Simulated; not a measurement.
This run works on a generated trial structure, not on a known crystal.

Input and command of a plane-wave DFT calculation:

```yaml
crystal:
  lattice:
    - [2.2330189, 1.28923407, 2.98126246]
    - [-2.2330189, 1.28923407, 2.98126246]
    - [0.0, -2.57846813, 2.98126246]
  atoms:
    - { symbol: Zr, position: [0.0, 0.0, 0.5] }
    - { symbol: Zr, position: [0.5, 0.0, 0.0] }
    - { symbol: Zr, position: [0.0, 0.5, 0.0] }
    - { symbol: Si, position: [0.07788485, 0.07788485, 0.07788485] }
    - { symbol: Si, position: [0.92211515, 0.92211515, 0.92211515] }
basis:
  ecutwfc: 420
kpoints:
  mp_grid: { grid: [6, 6, 6] }
hamiltonian:
  xc: pbe
scf:
  occupations: { method: gaussian, width: 0.1 }
  lower_state_search: "off"
output:
  forces: true
  stress: true
  eigenvalues: true
relax:
  adjacent_minimum: "off"
  f_tol: 0.04
  max_steps: 70
  cell: { stress_tol: 0.4 }
```

```bash
dft run input.yaml --threads 1 --pin off --max-ram 2560MiB --backend cpu --events-out ev --progress --plain --runs-dir out
```

Processor: Intel(R) Xeon(R) Processor @ 2.50GHz (Skylake/Cascade Lake), 1 thread, on a host shared with other jobs.

Q: How long does it run, and how much memory does it take?

A: About 7.5 min, peak memory 0.55 GiB. It solves 27 bands at 32 k points (after reduction by symmetry) with about 3747 plane waves (on the last cell), in 200 SCF iterations over 31 ionic steps.
